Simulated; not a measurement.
## Is this Si3Sn stable against decomposition?

The calculation used an electronic-structure code, DFT PBE, scalar-relativistic, plane waves, PAW. All cells share a 420 eV cutoff and Γ-centred k meshes spaced at most about 0.3 Å⁻¹ (about 0.25 or finer for metals, 2π included). No spin polarisation.

Formation energies are uncorrected and refer to the elements' standard structures at the same level. The references include grey tin.

These are static total energies at zero pressure.

The only competitors are the elements: no database compound of this system was among the rivals.

The candidate was reached from: Si and Sn ordered on hcp sites.

```
Si Sn
1.0
     3.56919    0.00000    0.00000
    -1.78459    3.09101    0.00000
     0.00000    0.00000    7.13942
Si Sn
3 1
Direct
  0.33333 0.66667 0.69536
  0.33333 0.66667 0.30464
  0.66667 0.33333 0.50000
  0.66667 0.33333 0.00000
```

Question: Is it stable, and against what?

Answer: Not stable. Its formation energy is 0.370 eV/atom. The lowest competing mixture at this composition is this:

```csv
phase,space group,source,share of atoms,ΔE_f (eV/atom)
Si,-,element,0.7500,-0.0007
Sn,-,element,0.2500,0.000
```

The lowest database cell of Si (-0.0007) lies slightly below the reference, hence the non-zero entry.

The mixture lies at -0.001 eV/atom, and the candidate lies 0.37 eV/atom above it. The candidate matches no cell in the subsets of the Crystallography Open Database and the Materials Project at hand. A phase this far over the hull is unlikely to be made.
